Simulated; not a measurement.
Geometry optimisation: input, command and trajectory.

```yaml
crystal:
  lattice:
    - [3.3782620661, 0.0, 0.0]
    - [-1.6891310331, 2.9256607699, 0.0]
    - [0.0, 0.0, 3.6476251545]
  atoms:
    - { symbol: Fe, position: [0.3333333333, 0.6666666667, 0.5] }
    - { symbol: Fe, position: [0.6666666667, 0.3333333333, 0.5] }
    - { symbol: W, position: [0.0, 0.0, 0.0] }
basis:
  ecutwfc: 420
kpoints:
  mp_grid: { grid: [6, 6, 6] }
hamiltonian:
  xc: pbe
scf:
  occupations: { method: gaussian, width: 0.1 }
  lower_state_search: "off"
output:
  forces: true
  stress: true
  eigenvalues: true
relax:
  adjacent_minimum: "off"
  f_tol: 0.04
  max_steps: 70
  cell: { stress_tol: 0.4 }
```

```bash
dft run input.yaml --threads 1 --pin off --max-ram 2560MiB --backend cpu --events-out ev --progress --plain --runs-dir out
```

These are results of DFT PBE, scalar-relativistic, plane waves, PAW, not measurements.

Of 13 frames 10 are shown, positions in Å and forces in eV/Å; the SCF threshold varies from step to step. Steps run on the plane waves of an earlier cell, with a Pulay correction in the pressure. The basis is chosen afresh for the last frame, the zero of the energies, and at times for earlier ones too; energy and pressure step there, also at an unchanged geometry. Here that happened at step 10 (-53 meV/atom, 6.0 GPa); the frames before carry an error of that size.

```xyz
3
Lattice="3.3783 0.0000 0.0000 -1.6891 2.9257 0.0000 0.0000 0.0000 3.6476" Properties=species:S:1:pos:R:3:forces:R:3 pbc="T T T" step=1 free_energy_over_end_meV_per_atom=727.67 pressure_GPa=36.96
Fe    0.0000    1.9504    1.8238    0.0000    0.0000    0.0000
Fe    1.6891    0.9752    1.8238    0.0000    0.0000    0.0000
W     0.0000    0.0000    0.0000    0.0000    0.0000    0.0000
3
Lattice="3.5443 0.0000 0.0000 -1.7722 3.0695 0.0000 0.0000 0.0000 3.5904" Properties=species:S:1:pos:R:3:forces:R:3 pbc="T T T" step=2 free_energy_over_end_meV_per_atom=464.21 pressure_GPa=5.19
Fe    0.0000    2.0463    1.7952    0.0000    0.0000    0.0000
Fe    1.7722    1.0232    1.7952    0.0000    0.0000    0.0000
W     0.0000    0.0000    0.0000    0.0000    0.0000    0.0000
3
Lattice="3.7031 0.0000 0.0000 -1.8516 3.2070 0.0000 0.0000 0.0000 3.2373" Properties=species:S:1:pos:R:3:forces:R:3 pbc="T T T" step=4 free_energy_over_end_meV_per_atom=239.78 pressure_GPa=0.06
Fe    0.0000    2.1380    1.6186    0.0000    0.0000    0.0000
Fe    1.8516    1.0690    1.6186    0.0000    0.0000    0.0000
W     0.0000    0.0000    0.0000    0.0000    0.0000    0.0000
3
Lattice="3.7687 0.0000 0.0000 -1.8844 3.2638 0.0000 0.0000 0.0000 3.0595" Properties=species:S:1:pos:R:3:forces:R:3 pbc="T T T" step=5 free_energy_over_end_meV_per_atom=165.16 pressure_GPa=1.45
Fe    0.0000    2.1759    1.5298    0.0000    0.0000    0.0000
Fe    1.8844    1.0879    1.5298    0.0000    0.0000    0.0000
W     0.0000    0.0000    0.0000    0.0000    0.0000    0.0000
3
Lattice="3.8438 0.0000 0.0000 -1.9219 3.3288 0.0000 0.0000 0.0000 2.8825" Properties=species:S:1:pos:R:3:forces:R:3 pbc="T T T" step=6 free_energy_over_end_meV_per_atom=106.16 pressure_GPa=2.36
Fe    0.0000    2.2192    1.4412    0.0000    0.0000    0.0000
Fe    1.9219    1.1096    1.4412    0.0000    0.0000    0.0000
W     0.0000    0.0000    0.0000    0.0000    0.0000    0.0000
3
Lattice="3.9350 0.0000 0.0000 -1.9675 3.4079 0.0000 0.0000 0.0000 2.7279" Properties=species:S:1:pos:R:3:forces:R:3 pbc="T T T" step=8 free_energy_over_end_meV_per_atom=64.22 pressure_GPa=-0.61
Fe    0.0000    2.2719    1.3639    0.0000    0.0000    0.0000
Fe    1.9675    1.1360    1.3639    0.0000    0.0000    0.0000
W     0.0000    0.0000    0.0000    0.0000    0.0000    0.0000
3
Lattice="3.9388 0.0000 0.0000 -1.9694 3.4111 0.0000 0.0000 0.0000 2.7167" Properties=species:S:1:pos:R:3:forces:R:3 pbc="T T T" step=9 free_energy_over_end_meV_per_atom=64.07 pressure_GPa=-0.18
Fe    0.0000    2.2741    1.3584    0.0000    0.0000    0.0000
Fe    1.9694    1.1370    1.3584    0.0000    0.0000    0.0000
W     0.0000    0.0000    0.0000    0.0000    0.0000    0.0000
3
Lattice="3.9388 0.0000 0.0000 -1.9694 3.4111 0.0000 0.0000 0.0000 2.7167" Properties=species:S:1:pos:R:3:forces:R:3 pbc="T T T" step=10 free_energy_over_end_meV_per_atom=11.15 pressure_GPa=5.83
Fe    0.0000    2.2741    1.3584    0.0000    0.0000    0.0000
Fe    1.9694    1.1370    1.3584    0.0000    0.0000    0.0000
W     0.0000    0.0000    0.0000    0.0000    0.0000    0.0000
3
Lattice="4.0079 0.0000 0.0000 -2.0039 3.4709 0.0000 0.0000 0.0000 2.6716" Properties=species:S:1:pos:R:3:forces:R:3 pbc="T T T" step=12 free_energy_over_end_meV_per_atom=0.16 pressure_GPa=0.22
Fe    0.0000    2.3139    1.3358    0.0000    0.0000    0.0000
Fe    2.0039    1.1570    1.3358    0.0000    0.0000    0.0000
W     0.0000    0.0000    0.0000    0.0000    0.0000    0.0000
3
Lattice="4.0079 0.0000 0.0000 -2.0039 3.4709 0.0000 0.0000 0.0000 2.6716" Properties=species:S:1:pos:R:3:forces:R:3 pbc="T T T" step=13 free_energy_over_end_meV_per_atom=0.00 pressure_GPa=0.21
Fe    0.0000    2.3139    1.3358    0.0000    0.0000    0.0000
Fe    2.0039    1.1570    1.3358    0.0000    0.0000    0.0000
W     0.0000    0.0000    0.0000    0.0000    0.0000    0.0000
```

The start puts this composition into another compound's structure type, which needn't suit it. At the end the space group is P6/mmm (tolerance 0.05 Å).

Time: 21 s on 1 thread of Arm Neoverse V2 (shared host), peak memory 0.33 GiB.

The k mesh is coarse. Spin–orbit coupling is left out, which can shift energies with elements as heavy as these. Spin polarisation was left out, and a magnetic state may lie lower.